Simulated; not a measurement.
KLuSe2 in the NaFeO2-type structure

The computed numbers are results of PBE, scalar-relativistic (no spin polarisation) in a plane-wave PAW code at 420 eV, 3×3×6 k-mesh, Gaussian smearing of 0.05 eV. The datasets are the program's generated set soft_2.

```cif
data_structure
_symmetry_space_group_name_H-M 'P 1'
_symmetry_Int_Tables_number 1
_cell_length_a 16.0631
_cell_length_b 16.0631
_cell_length_c 8.0315
_cell_angle_alpha 29.872
_cell_angle_beta 29.872
_cell_angle_gamma 29.872
_cell_volume 455.28
loop_
_atom_site_label
_atom_site_type_symbol
_atom_site_fract_x
_atom_site_fract_y
_atom_site_fract_z
_atom_site_occupancy
K1 K 0.25000 0.25000 0.50000 1
Lu1 Lu 0.00000 0.00000 0.00000 1
Se1 Se 0.13301 0.13301 0.26602 1
Se2 Se 0.36699 0.36699 0.73398 1
K2 K 0.25000 0.75000 0.50000 1
Lu2 Lu 0.00000 0.50000 0.00000 1
Se3 Se 0.13301 0.63301 0.26602 1
Se4 Se 0.36699 0.86699 0.73398 1
K3 K 0.75000 0.25000 0.50000 1
Lu3 Lu 0.50000 0.00000 0.00000 1
Se5 Se 0.63301 0.13301 0.26602 1
Se6 Se 0.86699 0.36699 0.73398 1
K4 K 0.75000 0.75000 0.50000 1
Lu4 Lu 0.50000 0.50000 0.00000 1
Se7 Se 0.63301 0.63301 0.26602 1
Se8 Se 0.86699 0.86699 0.73398 1
```

The cell came from substitution into a structure type; whether the compound takes it is for experiment to say.

The cell above (space group R-3m at a tolerance of 0.05 Å) comes from a relaxation within its symmetry on a finer mesh. All atoms were then moved at random (spread 0.05 Å) and the cell was relaxed without symmetry.

Is the structure a local minimum under this test?

It returns: the energy ends within 0.1 meV/atom of the undisturbed cell and space group R-3m is found again (tolerance 0.05 Å). The test covers only distortions that fit this cell.

(step (a selection, trial steps included), E − E(end) (meV/atom)): (1, 19.2), (2, 7.6), (3, 0.1), (4, 0.0), (5, 0.0)

No spin–orbit coupling, a notable omission for heavy elements.

Wall time of the runs with 16 atoms in the input, where recorded: PBE single point, 38 s; PBE cell relaxation, 12 min. They ran on 2 threads of Intel Xeon Platinum 8488C (Sapphire Rapids). Launch command: `dft run input.yaml --threads 2 --pin off --max-ram 2662MiB --backend cpu --events-out ev --progress --plain --runs-dir out`. The times give a sense of scale, and aren't a controlled comparison. The hosts were shared, so the times are rough. The program was a development build.
